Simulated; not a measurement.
input.yaml

```yaml
crystal:
  lattice:
    - [0.0, 3.2303960674, 3.2303960674]
    - [3.2303960674, 0.0, 3.2303960674]
    - [3.2303960674, 3.2303960674, 0.0]
  atoms:
    - { symbol: Ag, position: [0.125, 0.125, 0.125] }
    - { symbol: Ag, position: [0.875, 0.875, 0.875] }
hamiltonian:
  xc: rpbe
  pseudopotentials:
    kind: paw
    paw:
      Ag: "pseudopotentials/Ag.paw"
basis:
  ecutwfc: 420
  fft_grid_basis: typed
kpoints:
  mp_grid: { grid: [10, 10, 10], shift: [0, 0, 0] }
magnetization:
  spin_polarized: false
scf:
  occupations: { method: fermi_dirac, width: 0.1 }
  lower_state_search: "off"
output:
  stress: true
  write_density: true
  write_potential: true
  elf: true
  volumetric_format: npy
```

Output

```
Engine: dft, aarch64-unknown-linux-gnu
Pseudopotentials: kind: paw
Pseudopotential: Ag, paw, valence charge 19, recommended cutoff 420 eV (normal) 
Functional definition: RPBE
  parameter kappa = 0.804
  parameter beta = 0.06672455060314922
  exchange = rpbe_x(kappa = kappa, mu = beta*pi^2/3)
  correlation = pbe_c(beta = beta)
Crystal: 2 atoms, lattice volume = 67.421 Å³
Basis set: ecut = 420 eV, 1363 PW (Γ)
Bands: 23, of which v1, the nominal top of the filled ones, is band 19 counted from 1 (18 counted from 0)
Symmetry: 48 space group operations
Space group: Fd-3m (ITA 227), of the structure as read, at distance tolerance 4.1e-5 Å
k-points: 47 of 1000
Non-local potential: Ag, projectors of the file, l = 0: 3, l = 1: 2, l = 2: 2, l = 3: 1
PAW form: soft (Blöchl's): semilocal exchange-correlation on the pseudo side does not see the compensation charge
PAW frozen core: Ag, regenerated for the run's functional, and the local potential with it (the file was generated under x = pbe(κ = 0.804, μ = 0.2195149727645171), c = pbe(β = 0.06672455060314922))
PAW one-centre angular grid: Ag, 590 points (default); XC on 64 Gauss nodes
Initial density: superposition of atomic densities (neutral atoms: chi_scale 0, normalization atom), corrected by the library's trained network
Initial wavefunctions: pseudopotential atomic-orbital guess
Functional: x = rpbe, c = pbe(β = 0.06672455060314922)
SCF iter   1: F=—  HF=-15195.782940 eV  |F-HF|=—  |Δ(HF+E_count)|=         —  Δρ=5.79e-3  dr2=2.69e-2  ethr=1.77e-3  ⟨swp⟩=5.3  Hψ=4041  notcnv=0
SCF iter   2: F=—  HF=-15195.777362 eV  |F-HF|=—  |Δ(HF+E_count)|=   5.58e-3  Δρ=1.73e-3  dr2=2.89e-3  ethr=7.09e-5  ⟨swp⟩=2.6  Hψ=1962  notcnv=0
SCF iter   3: F=—  HF=-15195.776777 eV  |F-HF|=—  |Δ(HF+E_count)|=   5.85e-4  Δρ=6.80e-4  dr2=2.03e-4  ethr=7.61e-6  ⟨swp⟩=2.1  Hψ=1575  notcnv=0
SCF iter   4: F=—  HF=-15195.776855 eV  |F-HF|=—  |Δ(HF+E_count)|=   7.88e-5  Δρ=1.23e-4  dr2=7.20e-6  ethr=5.35e-7  ⟨swp⟩=3.0  Hψ=2167  notcnv=0
SCF iter   5: F=—  HF=-15195.776860 eV  |F-HF|=—  |Δ(HF+E_count)|=   4.24e-6  Δρ=8.53e-6  dr2=7.48e-8  ethr=1.90e-8  ⟨swp⟩=2.0  Hψ=1886  notcnv=0
SCF iter   6: F=-15195.776860 eV  HF=-15195.776860 eV  |F-HF|=6.97e-10  |Δ(HF+E_count)|=   2.56e-7  Δρ=2.36e-6  dr2=3.16e-9  ethr=1.97e-10  ⟨swp⟩=6.1  Hψ=6473  notcnv=0
SCF 1 converged in 6 iterations: F = -15195.776860 eV  dr2 = 3.16e-9
SCF converged after 6 iterations
Free energy (F): -15195.776860 eV
Harris-Foulkes:  -15195.776860 eV  (|F-HF|=6.97e-10)
Internal energy: -15195.757742 eV  (E = F + TS)
E sigma→0 (E₀):  -15195.767301 eV
Entropy (-TS):   -0.019118 eV (-9.559 meV/atom)
Fermi energy:    6.611513 eV
--- Per-component energies (eV) ---
  E_band       = -846.241841
  E_kinetic    = 1055.006103
  E_local      = -7004.204962  (includes V_loc(G=0)·N_el)
  E_nonlocal   = 160.423291
  E_hartree    = 3117.902651
  E_xc         = -367.378585
  E_vxc        = -465.079023  (∫ρ·V_xc dr)
  E_paw        = -7823.135722  (= ΣΔE_a)
  E_vpaw       = -828.187227  (= ΣTr[D̂ρ^β])
  E_aug_tail   = 0.000642  (compensation charges beyond the density's cutoff)
  E_ewald      = -4334.149893
  E_core_change = -0.221269  (= ΣΔE_core)
  E_smearing   = -0.019118  (= −TS)
  E_closure    = -0.000000  (closes the sum)
  Σ components = -15195.776860   (vs F -15195.776860, Δ=0.00e0)
--- Stress (GPa, compression-positive) ---
       -0.722590      -0.000000       0.000000
        0.000000      -0.722590       0.000000
        0.000000      -0.000000      -0.722590
  P = ⅓ Tr σ = -0.7226 GPa (-7.226 kbar)
--- Band table (eV; the first three rows and the last of 47) ---
  k-point 0: bands = ["-84.6023", "-84.5838", "-48.1278", "-48.1278", "-48.1278", "-48.0595", "-48.0595", "-48.0595", "2.3711", "2.3711", "2.3711", "2.3824", "2.3824", "2.4288", "3.4163", "3.4163", "3.4163", "3.8328", "3.8328", "14.3275", "14.3275", "14.3275", "15.1564"]
  k-point 1: bands = ["-84.6020", "-84.5842", "-48.1283", "-48.1283", "-48.1272", "-48.0600", "-48.0589", "-48.0589", "2.3035", "2.3035", "2.3710", "2.4679", "2.4679", "2.5188", "3.4063", "3.4063", "3.4280", "3.8380", "3.8380", "12.6783", "13.8474", "13.8474", "14.9952"]
  k-point 2: bands = ["-84.6010", "-84.5851", "-48.1297", "-48.1297", "-48.1258", "-48.0616", "-48.0575", "-48.0575", "2.2646", "2.2646", "2.3694", "2.5461", "2.5461", "2.7212", "3.3942", "3.3942", "3.5413", "3.8454", "3.8454", "10.7222", "13.2143", "13.2143", "14.7301"]
  k-point 46: bands = ["-84.5931", "-84.5931", "-48.1385", "-48.1385", "-48.0937", "-48.0937", "-48.0488", "-48.0488", "2.1444", "2.1444", "2.5823", "2.5823", "2.9827", "2.9827", "3.1504", "3.1504", "3.9915", "3.9915", "6.8715", "6.8715", "9.0725", "9.0725", "15.5069"]
```

Timing: the RPBE equation of state behind this (2 atoms in its input) needed 2.2 s of wall time on 2 threads (processor not recorded). The program was a development build.
